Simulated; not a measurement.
## LuTe in the rocksalt structure

Level of theory: DFT, PBE, scalar-relativistic, no spin polarisation; plane waves to 420 eV with PAW datasets, 10×10×10 k-mesh, Gaussian smearing of 0.05 eV; PAW files: the program's generated set soft_2.

Space group Fm-3m (No. 225). a = 6.046 Å, b = 6.046 Å, c = 6.046 Å, α = 90.00°, β = 90.00°, γ = 90.00°
```tsv
atom	site	symmetry	x	y	z
Lu	4b	m-3m	0.5000	0.0000	0.0000
Te	4a	m-3m	0.0000	0.0000	0.0000
```

The start was a prototype's sites filled with these elements; the Crystallography Open Database holds the compound in this structure.

**Question.** Which orbitals carry the states at the Fermi level, and how many states are there?

**Answer.** Within 0.1 eV of it: Lu 5d 83 %, Lu 6s 9 % (shares among the projected shells). The density of states at the Fermi level is about 1.2 states/eV per cell, averaged over 0.3 eV.

Density of states (tetrahedra, averaged over 0.3 eV; states/eV per cell of 2 atoms; energy in eV from the Fermi level):

```
E (eV)   DOS
 -6.70   1.1
 -6.40  46.4
 -6.10   1.7
 -5.80   2.1
 -5.50   1.1
 -5.20   0.6
 -4.90   1.5
 -4.60   2.0
 -4.30   4.1
 -4.00   2.8
 -3.70   1.7
 -3.40   0.8
 -3.10   0.4
 -2.80   0.2
 -2.50   0.1
 -2.20   0.0
 -1.90   0.0
 -1.60   0.2
 -1.30   0.3
 -1.00   0.5
 -0.70   0.6
 -0.40   0.8
 -0.10   1.1
  0.20   1.4
  0.50   1.8
  0.80   2.2
  1.10   3.0
  1.40   2.9
  1.70   3.1
  2.00   3.6
  2.30   1.5
  2.60   3.2
  2.90   3.9
  3.20   2.5
  3.50   1.9
  3.80   1.4
  4.10   1.6
```

With 41 valence electrons in the calculation's cell and no magnetic order, the bands, two electrons each, can't all be full or empty: band theory demands a metal. (Only strong correlation, outside this picture, could make a Mott insulator of it.) A formal count (Lu³⁺, Te²⁻) leaves 1 electron a formula unit beyond the anions' closed shells. It goes into the bands above the anion p states, which fits the metal found.

For elements this heavy, spin–orbit coupling would shift levels and gaps; it isn't included here. Spin polarisation wasn't tried. The relaxed cell is 4 % larger in volume than the cell of this structure in the Crystallography Open Database (26.48 Å³/atom, 1964).

Run time: the PBE single point behind this (2 atoms in its input) took 8 s of wall time on 2 threads of Intel Xeon 6975P-C (Granite Rapids), with a peak memory of 0.49 GiB. Command: `dft run input.yaml --threads 2 --pin off --max-ram 3072MiB --backend cpu --events-out ev --progress --plain --runs-dir out`. The host was shared with other jobs. The program was a development build.
